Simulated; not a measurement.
LiIn: reading a single point

```
CELL_PARAMETERS angstrom
-3.37227 6.84933 3.39072
3.38709 0.00844 3.38865
3.30040 3.34116 0.09514
ATOMIC_POSITIONS crystal
In 0.03808 0.08287 0.95948
In 0.52033 0.51803 0.00865
Li 0.11672 0.31168 0.32261
In 0.61064 0.79591 0.23567
In 0.26303 0.67886 0.49649
Li 0.73019 0.21656 0.52461
Li 0.35849 0.08839 0.83297
Li 0.86029 0.66410 0.67909
```

Method: r2SCAN, no spin polarisation; PAW, plane waves to 500 eV, 3×5×5 Γ-centred mesh, fermi-dirac occupations (width 0.1 eV), atoms fixed.

Problem. Is the cell too large or too small?

Solution. The pressure is 10.1 GPa (compression positive), so with the atoms held at these fractions the cell would first expand; the forces are large, so a full relaxation may end otherwise. The principal stresses 4.0, 10.0, 16.4 GPa differ, so its shape would change too.

Problem. Describe some of the short contacts.

Solution. In–In at 2.33 Å: least valence density 0.59 e/Å³ and ELF 0.27 there. In–Li at 2.45 Å: least valence density 0.15 e/Å³ and ELF 0.06 there. Li–Li at 2.69 Å: least valence density 0.06 e/Å³ and ELF 0.05 there. Both are smooth PAW fields, read partly inside the augmentation spheres.

Problem. Where is the largest force?

Solution. The largest is on In4: 6.39 eV/Å, components (2.72, 4.09, 4.09). It makes 169° with the line to a nearest neighbour, In2 at 2.33 Å, pointing away from it.

Problem. Metal or insulator?

Solution. It is a metal, with about 2.6 states/eV a cell as the mean within 0.25 eV of the Fermi level, mostly In p (70 %) and In s (18 %).

Origin: a cell with a point defect, so it need not be a known compound. Caveats: the k mesh is coarse if the cell is a metal; atoms or cell far from equilibrium.

Timing: the run behind this (8 atoms in its input) took 2.2 min of wall time on 2 threads (processor not recorded). The program was a development build.
